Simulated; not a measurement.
Theory: DFT PBE, scalar-relativistic, plane waves, PAW. All cells share a 420 eV cutoff and Γ-centred k meshes spaced at most about 0.3 Å⁻¹ (about 0.25 or finer for metals, 2π included). No spin polarisation.

Temperature and zero-point effects are left out.

Two relaxed structures of Zr₂Ta₃O₂:

A.

```
Zr Ta O
1.0
    -1.62746    1.62746    9.90682
     1.62746   -1.62746    9.90682
     1.62746    1.62746   -9.90682
Zr Ta O
2 3 2
Cartesian
  0.0000 0.0000 16.2378
  0.0000 0.0000 3.5758
  0.0000 0.0000 11.5173
  0.0000 0.0000 8.2964
  0.0000 0.0000 0.0000
  0.0000 0.0000 13.8727
  0.0000 0.0000 5.9410
```

B.

```
Zr Ta O
1.0
    -1.74165    1.74165    9.71241
     1.74165   -1.74165    9.71241
     1.74165    1.74165   -9.71241
Zr Ta O
2 3 2
Direct
  0.81355 0.81355 0.00000
  0.18645 0.18645 0.00000
  0.57310 0.57310 0.00000
  0.42690 0.42690 0.00000
  0.00000 0.00000 0.00000
  0.75000 0.25000 0.50000
  0.25000 0.75000 0.50000
```

Question: Which would you expect to be lower, and how large is the difference?

Answer: A is lower, by 216 meV/atom. A has space group I4/mmm (No. 139), 15.0 Å³/atom and no gap on its mesh; B has space group I4/mmm (No. 139), 16.8 Å³/atom and no gap. Counting Ta or Zr atoms around O (for each partner element, those within 1.25 times its shortest distance or 1.15 times the sum of covalent radii, where it is the nearest in units of that sum or under 1.3), A has O 6 and B has O 4. The denser one is the lower, and pressure would at first widen the difference. In A, Zr has 5 O at 2.33–2.37 Å, 4 Ta at 3.03 Å, 4 Zr at 3.25 Å, 1 Ta at 3.58 Å and 4 Zr at 3.59 Å; Ta on a site of symmetry 4mm is surrounded by 1 O at 2.36 Å, 4 Ta at 2.81 Å, 4 Zr at 3.03 Å and 5 Ta at 3.22–3.25 Å; O is surrounded by 5 Zr at 2.33–2.37 Å and 1 Ta at 2.36 Å; 1 more site not described. In B, Zr is surrounded by 4 O at 2.13 Å, 4 Ta at 3.30 Å, 8 Zr at 3.48–3.49 Å and 1 Ta at 3.62 Å; Ta on a site of symmetry 4mm has 5 Ta at 2.84 Å, 4 Zr at 3.30 Å and 4 Ta at 3.48 Å; O is surrounded by 4 Zr at 2.13 Å and 4 O at 2.46 Å; 1 more site not described. Both come from invented guesses.

These runs have no spin–orbit coupling, which can matter for Ta. In I4/mmm at 15.0 Å³/atom, I4/mmm at 16.8 Å³/atom an odd number of electrons in the primitive cell allows no gap without spin; a larger cell or a magnetic state could open one. A magnetic state wasn't ruled out in cells without spin, among them I4/mmm at 15.0 Å³/atom, I4/mmm at 16.8 Å³/atom. Cells relaxed within their symmetry can be saddle points.
